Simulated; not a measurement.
Structure: CrO2 (2H monolayer), at its r2SCAN minimum. In-plane lattice: a = 2.599 Å, b = 2.599 Å, γ = 120.0°; thickness between the outer nuclei 2.29 Å. Around Cr lie 6 O at 1.89 Å and 6 Cr at 2.60 Å; around O lie 3 Cr at 1.89 Å.

```xyz
3
Lattice="2.5992 0.0000 0.0000 -1.2996 2.2510 0.0000 0.0000 0.0000 28.8148" Properties=species:S:1:pos:R:3 pbc="T T F"
Cr    0.0000    1.5007    9.0000
O     1.2996    0.7503   10.1450
O     1.2996    0.7503    7.8550
```
Periodic in the plane only; c spans the vacuum.

The questions ask for values computed with a plane-wave code on this geometry. No spin polarisation and no zero-point or thermal motion; the cell was built from a prototype and may be hypothetical.

Q: Is there a gap with PBE, and of what kind?

A: The PBE gap is indirect, 0.41 eV (Γ to K), below the direct gap of 1.68 eV at K.

Q: Estimate the gap with LDA on 12×12×1.

A: With LDA the valence top lies at Γ and the conduction bottom at K, 0.40 eV higher; the smallest vertical gap, at Γ, is 1.68 eV. The gap differs by -0.01 eV from PBE's.

Q: How does the gap change from PBE to r2SCAN (12×12×1)?

A: r2SCAN gives an indirect gap of 0.43 eV, from Γ to K; the least direct gap is 1.69 eV at K. The gap differs by +0.02 eV from PBE's.

Q: What does HSE06 give for the gap (9×9×1 mesh)?

A: With HSE06 the valence top lies at Γ and the conduction bottom at K, 0.94 eV higher; the smallest vertical gap, at K, is 1.99 eV. The gap differs by +0.53 eV from PBE's.

Q: What does r2SCAN0 give for the gap (9×9×1 mesh)?

A: With r2SCAN0 the valence top lies at Γ and the conduction bottom at K, 1.65 eV higher; the smallest vertical gap, at K, is 2.58 eV. The gap differs by +1.24 eV from PBE's.

The meshes of the hybrids are coarse, so their gaps aren't converged to the digits shown.

Run times: 7 timed runs behind this (inputs of 3 atoms) needed 3.8 to 38 s of wall time each (median 24 s), on 2 threads of AMD EPYC 7R13 (Zen 3), plus one NVIDIA H100 GPU for 4 of the runs. Among them: LDA single point, 3.8 s on 2 threads; r2SCAN single point, 7.3 s on 2 threads; r2SCAN0 single point, 30 s on one NVIDIA H100 GPU, with 2 threads; PBE relaxation, 38 s on one NVIDIA H100 GPU, with 2 threads. Each time covers all that its run computed. The hosts were shared with other jobs. The program was a development build.
